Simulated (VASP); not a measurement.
Wanted: the native input for a VASP 6.6.1 run.

| Property | Result |
| --- | --- |
| Task | relaxation of cell and atoms |
| Functional | PBE |
| Dispersion | D3(BJ) |
| Potentials or basis | VASP PAW PBE potentials, release 64 (Cr_pv) |
| Cutoff | 600 eV |
| k mesh | 20 × 20 × 20 |
| Occupations | methfessel-paxton, width 0.1 eV |
| Spin | no spin polarisation |
| Further INCAR settings | ALGO = Normal; EDIFF = 1e-07; IBRION = 2; EDIFFG = -0.005; NSW = 40; ISIF = 3 |

The structure of Cr lies in POSCAR:

```
Cr
1.0
   -1.4000000000      1.4000000000      1.4000000000
    1.4000000000     -1.4000000000      1.4000000000
    1.4000000000      1.4000000000     -1.4000000000
Cr
1
Direct
    0.0000000000      0.0000000000      0.0000000000
```

The cell was built by a generator and needn't be a form met in nature.

These files were run (other wordings do the same):

INCAR

```
SYSTEM = Cr
PREC = Accurate ; ENCUT = 600
EDIFF = 1E-7 ; ISMEAR = 1
SIGMA = 0.1 ; LREAL = .False.
LASPH = .True. ; NELM = 120
ALGO = Normal ; ISIF = 3
LWAVE = .False. ; LCHARG = .False.
GGA = PE ; IVDW = 12
IBRION = 2 ; NSW = 40
EDIFFG = -0.005
```

KPOINTS

```
regular mesh
0
Gamma
  20 20 20
  0 0 0
```

Potentials or basis: VASP PAW PBE potentials, release 64 (Cr_pv).

Command:

```sh
$ cat potpaw_PBE.64/Cr_pv/POTCAR > POTCAR
$ mpirun -np 1 vasp_std > vasp.out
```

Results of the run:

```
Relaxed volume                         : 11.21 Å³/atom
Relaxed cell                           : a = 2.442 Å, b = 2.442 Å, c = 2.442 Å, α = 109.47°, β = 109.47°, γ = 109.47°
Space group after relaxing (to 0.05 Å) : Im-3m (No. 229)
Energy gained by relaxing              : 4.4 meV/atom
Ionic steps                            : 3
Pressure after relaxing                : -0.1 GPa
Band gap on the k mesh                 : none (metal or under the smearing width)
Dispersion energy per atom             : -0.511 eV
```

Caveat: the run has no spin polarisation; pairwise dispersion overbinds metals, which lowers pressure and volume.

Run time: 27 s on 1 thread of Intel(R) Xeon(R) 6975P-C (Granite Rapids) (shared host), peak memory 0.16 GiB.
